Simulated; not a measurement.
**Calculated ¹⁸¹Ta nuclear quadrupole resonance for Ta2C at a changed volume**

Cell: a COD entry, relaxed with PBE at fixed cell and then changed (volume scaled by 1.04, ions relaxed).

```xyz
3
Lattice="3.1468 0.0000 0.0000 -1.5734 2.7252 0.0000 0.0000 0.0000 5.0115" Properties=species:S:1:pos:R:3 pbc="T T T"
Ta    0.0000    1.8168    1.2592
Ta    1.5734    0.9084    3.7523
C     0.0000    0.0000    0.0000
```

Atom numbers follow the list; atoms alike are taken as one site, whose name carries the number of the first.

Method: Kohn–Sham DFT, PBE, plane waves and PAW, scalar-relativistic, 420 eV cutoff, Γ-centred 17×17×10 k-points, Fermi–Dirac smearing 0.05 eV.

¹⁸¹Ta: I = 7/2, Q = 3170 mb (year-2017 value). Static lattice, zero field.

(1) The simulated lines lie at 43.4, 86.8, 130.1 MHz. What are |C_Q|, η and |V_zz| at Ta?

## Answers

(1) For I = 7/2 and η = 0 the lines are |C_Q|/14 times 1, 2 and 3; η shifts the lowest up most. Here |C_Q| = 607 MHz, η = 0.00 and |V_zz| = 7.92 × 10²¹ V/m². The calculation gives V_zz negative; the lines don't show the sign. The site has 3 C at 2.21 Å.

An axis of threefold or higher order runs through Ta, so V_zz lies along it and η is zero.

The run finds no gap above 0.1 eV (a metal, or nearly one), so the gradients can move by 10 % or more with the k-mesh. Without spin–orbit coupling the gradients at and beside Ta can be off by some per cent, at some sites by more. With these PAW files V_zz is typically within 2 to 3 % of all-electron values, but misses above 10 % occur on Ta. At this changed cell the PBE pressure is -6 GPa.

Time and hardware: the run behind this (3 atoms in its input) needed 40 s on one thread of Intel Xeon Platinum 8259CL (Skylake/Cascade Lake), with a peak memory of 0.62 GiB. Launch command: `dft run input.yaml --threads 1 --pin off --max-ram 3072MiB --backend cpu --events-out ev --progress --plain --runs-dir out`. The host was shared with other jobs. The program was a development build.
